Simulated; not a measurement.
All numbers below come from DFT PBE, scalar-relativistic, plane waves, PAW. Settings: cutoff 420 eV, Γ-centred meshes spaced at most about 0.3 Å⁻¹ (2π included), Gaussian smearing. No spin polarisation.

These are static total energies at zero pressure.

Two forms of ScGa₂N₃ were relaxed alike.

A.

```
CELL_PARAMETERS angstrom
-1.56367 1.56367 6.39912
1.56367 -1.56367 6.39912
1.56367 1.56367 -6.39912
ATOMIC_POSITIONS crystal
Sc 0.00000 0.00000 0.00000
Ga 0.66925 0.66925 0.00000
Ga 0.33075 0.33075 0.00000
N 0.82783 0.82783 0.00000
N 0.50000 0.50000 0.00000
N 0.17217 0.17217 0.00000
```

B.

```
CELL_PARAMETERS angstrom
-1.65011 1.65011 6.99614
1.65011 -1.65011 6.99614
1.65011 1.65011 -6.99614
ATOMIC_POSITIONS crystal
Sc 0.50000 0.50000 0.00000
Ga 0.82940 0.82940 0.00000
Ga 0.17060 0.17060 0.00000
N 0.40928 0.90928 0.50000
N 0.09072 0.59072 0.50000
N 0.75000 0.25000 0.50000
```

Question: Which form is favoured at zero pressure, and by what margin per atom?

Answer: B is lower, by 187 meV/atom. A has Sc and Ga ordered on rock salt sites, space group I4/mmm (No. 139), 10.4 Å³/atom and a gap of 0.97 eV on its mesh; B has Sc and Ga ordered on zinc blende sites, space group I-4m2 (No. 119), 12.7 Å³/atom and a gap of 1.76 eV. Counting N atoms around Ga and Sc (those within 1.25 times the shortest such distance or 1.15 times the sum of covalent radii, 1.27 where that leaves under three), A has Sc 6, Ga 6 and B has Sc 4, Ga 4. The lower one is the more open, so pressure narrows the difference. In A, Sc is surrounded by 6 N at 2.20–2.21 Å, 8 Ga at 3.10 Å and 4 Sc at 3.13 Å; around Ga lie 1 N at 2.03 Å, 5 N at 2.17–2.21 Å, 8 Ga at 3.03–3.13 Å and 4 Sc at 3.10 Å; N on a site of symmetry 4mm has 1 Ga at 2.03 Å, 1 Sc at 2.20 Å and 4 Ga at 2.21 Å; 1 more site not described. In B, Sc has 4 N at 2.08 Å; Ga has 4 N at 1.99 Å; around N on a site of symmetry 2mm lie 2 Ga at 1.99 Å and 2 Sc at 2.08 Å; 1 more site not described. Both come from invented guesses. Shaken at random and relaxed again, B came back.

Kohn–Sham gaps at this level usually fall short of measured ones. Cells without such a test can be saddle points.
